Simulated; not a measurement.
# ZnSe (element-swapped structure): how the settings move a single-point run

Aim: see which settings change the result for ZnSe (element-swapped structure), by how much, and at what cost.

Program: an electronic-structure code. Level of theory: reference: DFT r2SCAN, plane waves, PAW, scalar-relativistic, no spin polarisation. These are calculated values, not measurements.

## 1. The system as given

Symmetry: Fm-3m, No. 225, cubic system. The conventional cell has a = 5.288 Å, b = 5.288 Å, c = 5.288 Å, α = 90.00°, β = 90.00°, γ = 90.00°. Se (site symmetry m-3m) is surrounded by 6 Zn at 2.64 Å. Around Zn (site symmetry m-3m) lie 6 Se at 2.64 Å.

Coordinates:

```
CELL_PARAMETERS angstrom
0.00000 2.64401 2.64401
2.64401 0.00000 2.64401
2.64401 2.64401 0.00000
ATOMIC_POSITIONS crystal
Se 0.50000 0.50000 0.50000
Zn 0.00000 0.00000 0.00000
```

## 2. Baseline

Contents of input.yaml:

```yaml
crystal:
  lattice:
    - [0.0, 2.644008, 2.644008]
    - [2.644008, 0.0, 2.644008]
    - [2.644008, 2.644008, 0.0]
  atoms:
    - { symbol: Se, position: [0.5, 0.5, 0.5] }
    - { symbol: Zn, position: [0.0, 0.0, 0.0] }
  symmetry: { tolerance: 0.0003 }
kpoints:
  mp_grid: { grid: [6, 6, 6], shift: [0, 0, 0] }
magnetization:
  spin_polarized: false
scf:
  occupations: { method: fermi_dirac }
hamiltonian:
  pseudopotentials: { kind: paw }
  xc: r2scan
basis:
  ecutwfc: 500
output:
  forces: true
  stress: true
  eigenvalues: true
```

Started as:

```console
$ dft run input.yaml --threads 1 --pin off --max-ram 2560MiB --backend cpu --events-out ev --progress --plain --runs-dir out
```

Output (excerpt; [...] marks lines left out):

```text
Warning: RAYON_NUM_THREADS=1 ignored (pool sized by the plan → 1); use --threads N
[...]
Pseudopotentials: kind: paw
Pseudopotential: Se, paw, valence charge 16, recommended cutoff 500 eV (meta_gga), Se.paw
Pseudopotential: Zn, paw, valence charge 12, recommended cutoff 500 eV (meta_gga), Zn.paw
Functional definition: r2SCAN
[...]
Crystal: 2 atoms, lattice volume = 36.967 Å³
Basis set: ecut = 500 eV, 941 PW (Γ), exchange–correlation on 120×120×120 points (64 copies of the dense FFT grid, shifted against one another)
Bands: 18, of which v1, the nominal top of the filled ones, is band 14 counted from 1 (13 counted from 0)
Symmetry: 48 space group operations
Space group: Fm-3m (ITA 225), of the structure as read, at distance tolerance 1.0e-3 Å
k-points: 16 of 216
[...]
SCF iter   1: F=—  HF=-8804.859386 eV  |F-HF|=—  |Δ(HF+E_count)|=         —  Δρ=1.79e-2  dr2=6.09e-2  dr2_τ=5.42e-3  ethr=1.77e-3  ⟨swp⟩=5.0  Hψ=1416  notcnv=0
[...]
SCF iter   7: F=-8804.860522 eV  HF=-8804.860522 eV  |F-HF|=3.41e-9  |Δ(HF+E_count)|=   1.14e-7  Δρ=3.33e-6  dr2=2.07e-9  dr2_τ=2.31e-11  ethr=3.57e-10  ⟨swp⟩=5.3  Hψ=1307  notcnv=0
[...]
SCF converged after 7 iterations
Free energy (F): -8804.860522 eV
[...]
E sigma→0 (E₀):  -8804.855916 eV
Entropy (-TS):   -0.009210 eV (-4.605 meV/atom)
Fermi energy:    9.818494 eV
[...]
--- Forces (eV/Å), atoms counted from 1 ---
  atom   1  Se     0.00000000     0.00000000     0.00000000
  atom   2  Zn    -0.00000000     0.00000000     0.00000000
[...]
--- Stress (GPa, compression-positive) ---
        1.447051      -0.000000       0.000000
        0.000000       1.447051       0.000000
       -0.000000       0.000000       1.447051
  P = ⅓ Tr σ = 1.4471 GPa (14.471 kbar)
--- Band table (eV; the first three rows and the last of 16) ---
  k-point 0: bands = ["-38.1255", "-38.1255", "-38.1192", "-38.1192", "-38.1192", "-4.9328", "2.7299", "2.7299", "2.7606", "2.7606", "2.7606", "9.1125", "9.1125", "9.1125", "11.3099", "18.7848", "18.7848", "18.7848"]
[...]
```

It took 2.6 s on 1 thread of Arm Neoverse V1, shared host; peak memory 0.4 GiB.

## 3. Changing settings: mp_grid.grid [2, 2, 2]

input.yaml, as its differences from that of step 2:

```diff
@@ -10,3 +10,3 @@
 kpoints:
-  mp_grid: { grid: [6, 6, 6], shift: [0, 0, 0] }
+  mp_grid: { grid: [2, 2, 2], shift: [0, 0, 0] }
 magnetization:
```

Started as:

```console
$ dft run input.yaml --threads 1 --pin off --max-ram 2560MiB --backend cpu --events-out ev --progress --plain --runs-dir out
```

Output (excerpt; [...] marks lines left out):

```text
Warning: RAYON_NUM_THREADS=1 ignored (pool sized by the plan → 1); use --threads N
[...]
[... 4 set-up lines as earlier in the session ...]
[...]
Crystal: 2 atoms, lattice volume = 36.967 Å³
Basis set: ecut = 500 eV, 941 PW (Γ), exchange–correlation on 120×120×120 points (64 copies of the dense FFT grid, shifted against one another)
Bands: 18, of which v1, the nominal top of the filled ones, is band 14 counted from 1 (13 counted from 0)
[... 2 set-up lines as earlier in the session ...]
k-points: 3 of 8
[...]
SCF iter   1: F=—  HF=-8802.835109 eV  |F-HF|=—  |Δ(HF+E_count)|=         —  Δρ=9.92e-3  dr2=5.88e-2  dr2_τ=5.04e-3  ethr=1.77e-3  ⟨swp⟩=5.0  Hψ=242  notcnv=0
[...]
SCF iter   7: F=-8802.870539 eV  HF=-8802.870539 eV  |F-HF|=3.07e-9  |Δ(HF+E_count)|=   5.66e-8  Δρ=5.22e-6  dr2=4.99e-9  dr2_τ=1.12e-10  ethr=3.57e-10  ⟨swp⟩=5.0  Hψ=224  notcnv=0
[...]
SCF converged after 7 iterations
Free energy (F): -8802.870539 eV
[...]
E sigma→0 (E₀):  -8802.801385 eV
Entropy (-TS):   -0.138308 eV (-69.154 meV/atom)
Fermi energy:    9.507299 eV
[...]
--- Forces (eV/Å), atoms counted from 1 ---
  atom   1  Se     0.00000000     0.00000000     0.00000000
  atom   2  Zn     0.00000000     0.00000000    -0.00000000
[...]
--- Stress (GPa, compression-positive) ---
       11.222870      -0.000000       0.000000
       -0.000000      11.222870       0.000000
       -0.000000       0.000000      11.222870
  P = ⅓ Tr σ = 11.2229 GPa (112.229 kbar)
--- Band table (eV) ---
  k-point 0: bands = ["-38.3094", "-38.3094", "-38.3059", "-38.3059", "-38.3059", "-4.9971", "2.8965", "2.8965", "2.9212", "2.9212", "2.9212", "9.0262", "9.0262", "9.0262", "11.2816", "18.8417", "18.8417", "18.8417"]
[...]
```

Wall time 1.7 s (1 thread of Arm Neoverse V1, shared host); peak memory 0.37 GiB.

Changing the k-point mesh moves the energy by +995.0 meV/atom, and the pressure goes from 1.4 to 11.2 GPa. Sampling errors of the energy have no fixed sign. Cost: 1.7 s against 2.6 s. These settings are too coarse to quote as the system's properties.

## 4. Variant: symmetry.detect false, dispersion d4, tolerance left out

input.yaml, as its differences from that of step 2:

```diff
@@ -8,3 +8,3 @@
     - { symbol: Zn, position: [0.0, 0.0, 0.0] }
-  symmetry: { tolerance: 0.0003 }
+  symmetry: { detect: false }
 kpoints:
@@ -18,2 +18,3 @@
   xc: r2scan
+  dispersion: d4
 basis:
```

Started as:

```console
$ dft run input.yaml --threads 1 --pin off --max-ram 2560MiB --backend cpu --events-out ev --progress --plain --runs-dir out
```

Output (excerpt; [...] marks lines left out):

```text
Warning: RAYON_NUM_THREADS=1 ignored (pool sized by the plan → 1); use --threads N
[...]
[... 4 set-up lines as earlier in the session ...]
[...]
Crystal: 2 atoms, lattice volume = 36.967 Å³
Basis set: ecut = 500 eV, 941 PW (Γ), exchange–correlation on 120×120×120 points (64 copies of the dense FFT grid, shifted against one another)
Bands: 18, of which v1, the nominal top of the filled ones, is band 14 counted from 1 (13 counted from 0)
Symmetry: 1 space group operations
k-points: 112 of 216 (time reversal used)
[...]
SCF iter   1: F=—  HF=-8805.135350 eV  |F-HF|=—  |Δ(HF+E_count)|=         —  Δρ=1.79e-2  dr2=6.09e-2  dr2_τ=5.42e-3  ethr=1.77e-3  ⟨swp⟩=5.0  Hψ=10008  notcnv=0
[...]
SCF iter   7: F=-8805.136507 eV  HF=-8805.136507 eV  |F-HF|=4.91e-9  |Δ(HF+E_count)|=   1.22e-7  Δρ=3.83e-6  dr2=3.10e-9  dr2_τ=2.77e-11  ethr=3.57e-10  ⟨swp⟩=5.6  Hψ=9108  notcnv=0
[...]
SCF converged after 7 iterations
Free energy (F): -8805.136507 eV
[...]
E sigma→0 (E₀):  -8805.131902 eV
Entropy (-TS):   -0.009210 eV (-4.605 meV/atom)
Fermi energy:    9.818485 eV
[...]
--- Forces (eV/Å), atoms counted from 1 ---
  atom   1  Se     0.00000009    -0.00000012     0.00000015
  atom   2  Zn     0.00000015     0.00000001     0.00000002
[...]
--- Stress (GPa, compression-positive) ---
        0.346811      -0.000000      -0.000000
       -0.000000       0.346811      -0.000000
       -0.000000      -0.000000       0.346811
  P = ⅓ Tr σ = 0.3468 GPa (3.468 kbar)
--- Band table (eV; the first three rows and the last of 112) ---
  k-point 0: bands = ["-38.1255", "-38.1255", "-38.1192", "-38.1192", "-38.1192", "-4.9329", "2.7299", "2.7299", "2.7606", "2.7606", "2.7606", "9.1125", "9.1125", "9.1125", "11.3098", "18.7848", "18.7848", "18.7848"]
[...]
```

Wall time 18 s (1 thread of Arm Neoverse V1, shared host); peak memory 0.51 GiB.

The energy moves by -138.0 meV/atom, nearly all of it the dispersion term itself (-138.0 meV/atom); that offset belongs to the model and is no gain or loss of stability; the pressure goes from 1.4 to 0.3 GPa.

## 5. Changing settings: mp_grid.grid [8, 8, 8]

input.yaml, as its differences from that of step 2:

```diff
@@ -10,3 +10,3 @@
 kpoints:
-  mp_grid: { grid: [6, 6, 6], shift: [0, 0, 0] }
+  mp_grid: { grid: [8, 8, 8], shift: [0, 0, 0] }
 magnetization:
@@ -24 +24,5 @@
   eigenvalues: true
+  write_density: true
+  write_potential: true
+  elf: true
+  volumetric_format: npy
```

Started as:

```console
$ dft run input.yaml --threads 1 --pin off --max-ram 2560MiB --backend cpu --events-out ev --progress --plain --runs-dir out
```

Output (excerpt; [...] marks lines left out):

```text
Warning: RAYON_NUM_THREADS=1 ignored (pool sized by the plan → 1); use --threads N
[...]
[... 4 set-up lines as earlier in the session ...]
[...]
Crystal: 2 atoms, lattice volume = 36.967 Å³
Basis set: ecut = 500 eV, 941 PW (Γ), exchange–correlation on 120×120×120 points (64 copies of the dense FFT grid, shifted against one another)
Bands: 18, of which v1, the nominal top of the filled ones, is band 14 counted from 1 (13 counted from 0)
[... 2 set-up lines as earlier in the session ...]
k-points: 29 of 512
[...]
SCF iter   1: F=—  HF=-8804.862242 eV  |F-HF|=—  |Δ(HF+E_count)|=         —  Δρ=1.79e-2  dr2=5.99e-2  dr2_τ=5.31e-3  ethr=1.77e-3  ⟨swp⟩=5.0  Hψ=2569  notcnv=0
[...]
SCF iter   7: F=-8804.863457 eV  HF=-8804.863457 eV  |F-HF|=3.27e-9  |Δ(HF+E_count)|=   1.11e-7  Δρ=3.22e-6  dr2=1.85e-9  dr2_τ=2.73e-11  ethr=3.57e-10  ⟨swp⟩=8.5  Hψ=3897  notcnv=0
[...]
SCF converged after 7 iterations
Free energy (F): -8804.863457 eV
[...]
E sigma→0 (E₀):  -8804.857576 eV
Entropy (-TS):   -0.011763 eV (-5.882 meV/atom)
Fermi energy:    9.798173 eV
[...]
--- Forces (eV/Å), atoms counted from 1 ---
  atom   1  Se    -0.00000000     0.00000000    -0.00000000
  atom   2  Zn    -0.00000000     0.00000000     0.00000000
[...]
--- Stress (GPa, compression-positive) ---
        1.359765      -0.000000      -0.000000
       -0.000000       1.359765       0.000000
       -0.000000       0.000000       1.359765
  P = ⅓ Tr σ = 1.3598 GPa (13.598 kbar)
--- Band table (eV; the first three rows and the last of 29) ---
  k-point 0: bands = ["-38.1387", "-38.1387", "-38.1324", "-38.1324", "-38.1324", "-4.9384", "2.7320", "2.7320", "2.7628", "2.7628", "2.7628", "9.1074", "9.1074", "9.1074", "11.3071", "18.7831", "18.7831", "18.7831"]
[...]
```

Run time: 4.4 s. Hardware: 1 thread of Arm Neoverse V1, shared host; peak memory 0.42 GiB.

Changing the k-point mesh moves the energy by -1.5 meV/atom. Sampling errors of the energy have no fixed sign.

## 6. The same system, input altered

input.yaml, as its differences from that of step 2:

```diff
@@ -15,2 +15,3 @@
   occupations: { method: fermi_dirac }
+  max_iter: 50
 hamiltonian:
@@ -18,2 +19,3 @@
   xc: r2scan
+  hubbard: { sites: [{ species: Zn, l: p, u_eff: -5.0 }] }
 basis:
```

Started as:

```console
$ dft run input.yaml --threads 1 --pin off --max-ram 2560MiB --backend cpu --events-out ev --progress --plain --runs-dir out
```

Output (excerpt; [...] marks lines left out):

```text
Warning: RAYON_NUM_THREADS=1 ignored (pool sized by the plan → 1); use --threads N
Se: projections on atomic orbitals take those of the free atom [Ar] 3d10 4s2 4p4, of charge +0.00 (hamiltonian.pseudopotentials.projection_atoms); the dataset's partial waves leave at most 2.3e-6 of an orbital's norm unspanned inside its sphere
Zn: projections on atomic orbitals take those of the free atom [Ar] 3d10 4s2, of charge +0.00 (hamiltonian.pseudopotentials.projection_atoms); the dataset's partial waves leave at most 6.8e-7 of an orbital's norm unspanned inside its sphere
Zn: the file doesn't list 4p, so it is added from the neutral free atom; the dataset's partial waves leave at most 1.1e-4 of an orbital's norm unspanned inside its sphere
[...]
[... 2 set-up lines as earlier in the session ...]
[...]
SCF iter   9: F=-8807.445658 eV  HF=-8807.445658 eV  |F-HF|=3.97e-9  |Δ(HF+E_count)|=   1.82e-8  Δρ=3.87e-6  dr2=5.71e-9  dr2_τ=1.27e-10  ethr=3.57e-10  ⟨swp⟩=5.1  Hψ=1368  notcnv=0
[...]
SCF converged after 9 iterations
Free energy (F): -8807.445658 eV
[...]
E sigma→0 (E₀):  -8807.441175 eV
Entropy (-TS):   -0.008967 eV (-4.483 meV/atom)
Fermi energy:    9.623680 eV
[...]
--- Forces (eV/Å), atoms counted from 1 ---
  atom   1  Se     0.00000000    -0.00000000    -0.00000000
  atom   2  Zn    -0.00000000    -0.00000000     0.00000000
[...]
--- Stress (GPa, compression-positive) ---
       -0.965053       0.000000      -0.000000
        0.000000      -0.965053       0.000000
       -0.000000       0.000000      -0.965053
  P = ⅓ Tr σ = -0.9651 GPa (-9.651 kbar)
--- Band table (eV; the first three rows and the last of 16) ---
  k-point 0: bands = ["-38.6873", "-38.6873", "-38.6813", "-38.6813", "-38.6813", "-5.1329", "2.8243", "2.8243", "2.8594", "2.8594", "2.8594", "8.8092", "8.8092", "8.8092", "11.2240", "18.7317", "18.7317", "18.7317"]
[...]
Occupation matrices written to <dir>
```

Run time: 3.8 s. Hardware: 1 thread of Arm Neoverse V1, shared host; peak memory 0.41 GiB.

## 7. A look at that input

The program finished normally. Convergence says nothing about whether the input makes sense.

In the input, hamiltonian.hubbard.sites is [{species: Zn, l: p, u_eff: -5.0}]. The Hubbard parameter is far from any physical value.

To undo it: delete hamiltonian.hubbard.sites.

Changing the Hubbard U moves the energy by -1.29 eV/atom, and the pressure goes from 1.4 to -1.0 GPa. The U term adds an energy of its own, so the shift says nothing about which run is better. Cost: 9 SCF cycles against 7, 3.8 s against 2.6 s.

## 8. Comparison

```tsv
run	ending	energy change	pressure (GPa)	gap (eV)	force (eV/Å)	cycles	time
reference	converged	0	1.4	0.00	0.00	7	2.6 s
1: mp_grid.grid [2, 2, 2]	converged	+995.0 meV/atom	11.2	0.00	0.00	7	1.7 s
2: symmetry.detect false, dispersion d4, tolerance left out	converged	-138.0 meV/atom (offset of the dispersion model)	0.3	0.00	0.00	7	18 s
3: mp_grid.grid [8, 8, 8]	converged	-1.5 meV/atom	1.4	0.00	0.00	7	4.4 s
4: hubbard.sites [{species: Zn, l: p, u_eff: -5.0}]	converged	-1.29 eV/atom (U changed: no physical gain or loss)	-1.0	0.00	0.00	9	3.8 s
```

Times don't compare one to one where runs were asked for different outputs or read a saved state (see the inputs); cycles may leave out searches for a lower state.

Residual by cycle in the longest SCF loop of each run; runs are numbered as in the table. The quantity is the density residual dr2, in eV.

```tsv
cycle	reference	run 1	run 2	run 3	run 4
1	0.0609	0.0588	0.0609	0.0599	1.48
2	0.00433	0.0242	0.00431	0.00418	0.132
3	0.00228	0.00435	0.00228	0.00217	0.0651
4	4.9e-4	3.7e-4	4.9e-4	5.1e-4	0.00187
5	1.8e-5	1.2e-5	1.8e-5	1.7e-5	2.9e-4
6	4.2e-7	2.5e-7	4.1e-7	4.5e-7	3.4e-5
7	2.1e-9	5.0e-9	3.1e-9	1.9e-9	2.2e-6
8	-	-	-	-	1.5e-7
9	-	-	-	-	5.7e-9
```

**Reading.** Of the converged runs whose energies compare with the reference's, «mp_grid.grid [2, 2, 2]» moves the energy most (+995.0 meV/atom). Semilocal functionals close small gaps, so the missing gap need not be the real solid's. A changed U is a change of model: its shifts are not errors of convergence.

The reference is no final answer either: its mesh is coarse for a cell with so small a gap or none; the structure is made up and not relaxed.
